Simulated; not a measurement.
## Calculated with an electronic-structure code: NaZnP, settings compared

input.yaml:

```yaml
crystal:
  lattice:
    - [4.318148, 0.0, 0.0]
    - [0.0, 4.318148, 0.0]
    - [0.0, 0.0, 6.970362]
  atoms:
    - { symbol: Zn, position: [0.0, 0.0, 0.0] }
    - { symbol: Zn, position: [0.5, 0.5, 0.0] }
    - { symbol: Na, position: [0.5, 0.0, 0.6539] }
    - { symbol: Na, position: [0.0, 0.5, 0.3461] }
    - { symbol: P, position: [0.5, 0.0, 0.2234] }
    - { symbol: P, position: [0.0, 0.5, 0.7766] }
  symmetry: { tolerance: 0.0003 }
kpoints:
  mp_grid: { grid: [4, 4, 3], shift: [0, 0, 0] }
magnetization:
  spin_polarized: false
scf:
  occupations: { method: fermi_dirac }
hamiltonian:
  pseudopotentials: { kind: paw }
  xc: r2scan
basis:
  ecutwfc: 500
output:
  forces: true
  stress: true
  eigenvalues: true
  write_density: true
  write_potential: true
  elf: true
  volumetric_format: npy
```

Launch command:

```bash
dft run input.yaml --threads 1 --pin off --max-ram 2560MiB --backend cpu --events-out ev --progress --plain --runs-dir out
```

Origin of the cell: a known structure type with other elements, at an estimated volume, so it need not be a known compound.

The smearing width isn't typed, so it takes its default of 0.1 eV.

Output of this run (shortened):

```
SCF iter   1: F=—  HF=-11149.364469 eV  Δρ=1.33e-2  dr2=1.13e-1  dr2_τ=7.01e-3
SCF iter   2: F=—  HF=-11149.356074 eV  Δρ=2.36e-3  dr2=6.56e-3  dr2_τ=8.96e-4
SCF iter   3: F=—  HF=-11149.352789 eV  Δρ=2.69e-3  dr2=5.60e-3  dr2_τ=1.55e-4
SCF iter   4: F=—  HF=-11149.352558 eV  Δρ=1.15e-3  dr2=1.12e-3  dr2_τ=2.04e-5
SCF iter   5: F=—  HF=-11149.352526 eV  Δρ=2.66e-4  dr2=9.29e-5  dr2_τ=3.02e-6
SCF iter   6: F=—  HF=-11149.352558 eV  Δρ=5.34e-5  dr2=4.13e-6  dr2_τ=7.54e-8
SCF iter   7: F=—  HF=-11149.352559 eV  Δρ=1.19e-5  dr2=2.14e-7  dr2_τ=2.23e-9
SCF iter   8: F=-11149.352559 eV  HF=-11149.352559 eV  Δρ=3.09e-6  dr2=1.11e-8  dr2_τ=4.52e-10
SCF 1 converged in 8 iterations: F = -11149.352559 eV  dr2 = 1.11e-8
SCF converged after 8 iterations
Free energy (F): -11149.352559 eV
Harris-Foulkes:  -11149.352559 eV  (|F-HF|=5.36e-9)
Internal energy: -11149.350323 eV  (E = F + TS)
E sigma→0 (E₀):  -11149.351441 eV
Entropy (-TS):   -0.002236 eV (-0.373 meV/atom)
Fermi energy:    5.440787 eV
--- Per-component energies (eV) ---
  E_band       = -465.385249
  E_kinetic    = 634.801045
  E_local      = -6990.199154  (includes V_loc(G=0)·N_el)
  E_nonlocal   = 1533.292229
  E_hartree    = 2810.704549
  E_xc         = -434.279416
  E_vxc        = -342.391385  (∫ρ·V_xc dr)
  E_paw        = -5387.774317  (= ΣΔE_a)
  E_vpaw       = -943.788179  (= ΣTr[D̂ρ^β])
  E_aug_tail   = -0.000119  (compensation charges beyond the density's cutoff)
  E_vtau       = 21.489126  (kinetic-family band-sum trace: ∫τ·v_τ [+ j·A + Jᵃ·Aᵃ] dr)
  E_ewald      = -3315.295685
  E_core_change = -0.599456  (= ΣΔE_core)
  E_smearing   = -0.002236  (= −TS)
  Σ components = -11149.352559   (vs F -11149.352559, Δ=0.00e0)
--- Forces (eV/Å), atoms counted from 1 ---
  atom   1  Zn    -0.000000     0.000000    -0.000000
  atom   2  Zn     0.000000     0.000000     0.000000
  atom   3  Na    -0.000000     0.000000    -0.042615
  atom   4  Na     0.000000     0.000000     0.042615
  atom   5  P      0.000000     0.000000    -1.213042
  atom   6  P     -0.000000     0.000000     1.213042
  max |Σ_I F_I| component: 1.73e-18 eV/Å
--- Stress (GPa, compression-positive) ---
       -7.974600       0.000000      -0.000000
        0.000000      -7.974600       0.000000
       -0.000000       0.000000      -5.950913
  P = ⅓ Tr σ = -7.3000 GPa (-73.000 kbar)
```

The same input was run again with these changes:

1. `scf.initial_density.chi_scale` default → 0.0; `scf.occupations.method` fermi_dirac → tetrahedron_uncorrected
2. `basis.xc_grid` default → 2; `scf.mixing.algorithm` default → broyden; `scf.mixing.beta` default → 0.2; `scf.mixing.ndim` default → 2
3. `scf.mixing.preconditioner` default → kerker_dos
4. `scf.initial_density.chi_scale` default → 0.3; `scf.occupations.method` fermi_dirac → cold; `scf.occupations.width` default → 0.15

```tsv
run	end	SCF iterations	P (GPa)	max force component (eV/Å)	gap on mesh (eV)	moment (μB)	ΔE(σ→0) (meV/atom)
base	converged	8	-7.30	1.213	0.87	–	0
1	converged	9	-7.30	1.212	0.87	–	-0.12
2	converged	17	-7.30	1.213	0.87	–	0.15
3	converged	7	-7.30	1.213	0.87	–	0.00
4	converged	12	-7.30	1.212	0.87	–	-0.12
```

Energies are compared only where functional, datasets, charge and starting cell are the same.

The base run took 5.5 s of wall time on 1 CPU thread(s) of a shared host, from the program's own first density.
